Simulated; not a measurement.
## Structures of Ba3Te: which is lowest?

Plane-wave DFT with scalar-relativistic PAW potentials, cutoff 420 eV, Γ-centred meshes chosen by cell and gap, Gaussian smearing with energies taken to zero width. Every cell was relaxed (cell and atoms) in a run of its own, within the symmetry of its start. Functional: PBE.

Relaxed structures (starts from databases or built by putting these elements on another compound's sites):
A. P6/mmm, 4 atoms in the computed cell, a = 6.313 Å, c = 6.664 Å; sites (symmetry × multiplicity) Ba -6m2 × 2 + 6/mmm × 1, Te 6/mmm × 1; start: built
B. Fm-3m, 4 atoms in the computed cell, a = 8.975 Å; sites (symmetry × multiplicity) Ba -43m × 8 + m-3m × 4, Te m-3m × 4; start: built

Rank them by energy. Could pressure change the order?

```tsv
structure	group	E − E(lowest) (meV/atom)	V (Å³/atom)	gap on mesh (eV)
A	P6/mmm	0.0	57.51	0.00
B	Fm-3m	83	45.18	0.00
```

A is lowest, 83 meV/atom under B. B is denser by 12.33 Å³/atom, so pressure favours it: ΔE/ΔV, with ΔE in eV and 1 eV/Å³ = 160.2 GPa, gives about 1.1 GPa for equal enthalpy if both cells were rigid, a rough figure since the two compress differently. Other structures may lie lower than all of these, and vibrations aren't counted.

Spin-orbit coupling is left out, which matters for the bands of heavy elements.

Run times: of two timed runs behind this (PBE cell relaxation; inputs of 4 atoms), the shorter took 17 s of wall time and the longer 93 s, on one thread of Intel Xeon 6975P-C (Granite Rapids). Launch command: `dft run input.yaml --threads 1 --pin off --max-ram 2560MiB --backend cpu --events-out ev --progress --plain --runs-dir out`. The hosts were shared with other jobs. The program was a development build.
